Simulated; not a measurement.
input.yaml:

```yaml
crystal:
  lattice:
    - [3.4088832752, -0.0170444164, 0.0]
    - [-0.0170444164, 3.4088832752, 0.0]
    - [0.0, 0.0, 3.4088832752]
  atoms:
    - { symbol: "Y", position: [0.0, 0.0, 0.0] }
    - { symbol: S, position: [0.5, 0.5, 0.5] }
basis:
  ecutwfc: 420
  ecutrho_ratio: 4
kpoints:
  mp_grid: { grid: [10, 10, 10] }
hamiltonian:
  xc: pbe
scf:
  occupations: { method: gaussian, width: 0.05 }
output:
  forces: true
  stress: true
  eigenvalues: true
```

Launched as:
```sh
dft run input.yaml --threads 2 --pin off --max-ram 2662MiB --backend cpu --events-out ev --progress --plain --runs-dir out
```

The start was a prototype's sites filled with these elements. The Crystallography Open Database lists the compound in space group Fm-3m (rock salt), so this is a trial structure.

What will the run give?

Pressure -0.1 GPa, gap on the mesh zero (metallic) (PBE, scalar-relativistic).

What the program printed, in part:

```
Pseudopotentials: kind: paw
Pseudopotential: Y, paw, valence charge 11, recommended cutoff 420 eV (normal), Y.paw
Pseudopotential: S, paw, valence charge 6, recommended cutoff 420 eV (normal), S.paw
Crystal: 2 atoms, lattice volume = 39.612 Å³
Basis set: ecut = 420 eV, 751 PW (Γ), exchange–correlation on 48×48×48 points (8 copies of the dense FFT grid, shifted against one another)
Bands: 13, of which v1, the nominal top of the filled ones, is band 9 counted from 1 (8 counted from 0)
Symmetry: 8 space group operations
Space group: Cmmm (ITA 65), of the structure as read, at distance tolerance 3.4e-5 Å
k-points: 186 of 1000
Initial density: superposition of atomic densities (neutral atoms: chi_scale 0, normalization atom), corrected by the library's trained network
Initial wavefunctions: pseudopotential atomic-orbital guess
Functional: x = pbe(κ = 0.804, μ = 0.21951), c = pbe(β = 0.06672)
```

SCF trace (energy estimate counted from the last row):
| iteration | ΔE (eV) | density residual (eV) |
| --- | --- | --- |
| 1 | -0.005 | 2.14e-2 |
| 2 | 6.9e-05 | 2.36e-3 |
| 3 | 1.1e-04 | 3.43e-4 |
| 4 | 1.3e-04 | 1.05e-6 |
| 5 | 0.000 | 1.34e-7 |
| 6 | 0.000 | 2.04e-8 |

```
SCF 1 converged in 6 iterations: F = -4754.049147 eV  dr2 = 2.04e-8
SCF converged after 6 iterations
Free energy (F): -4754.049147 eV
E sigma→0 (E₀):  -4754.047927 eV
Entropy (-TS):   -0.002441 eV (-1.220 meV/atom)
Fermi energy:    12.678661 eV
--- Forces (eV/Å), atoms counted from 1 ---
  atom   1  Y      0.00000000     0.00000000     0.00000000
  atom   2  S      0.00000000     0.00000000     0.00000000
--- Stress (GPa, compression-positive) ---
       -0.097405       0.216755       0.000000
        0.216755      -0.097405       0.000000
        0.000000       0.000000      -0.059378
  P = ⅓ Tr σ = -0.0847 GPa (-0.847 kbar)
```

Cost: 1.8 s on 2 threads of Arm Neoverse V2 (shared host), peak memory 0.36 GiB.

Total energies depend on the potentials used, so only differences within one code and one set of settings carry meaning.

The cell is a metal with an odd number of electrons, and spin polarisation wasn't tried.
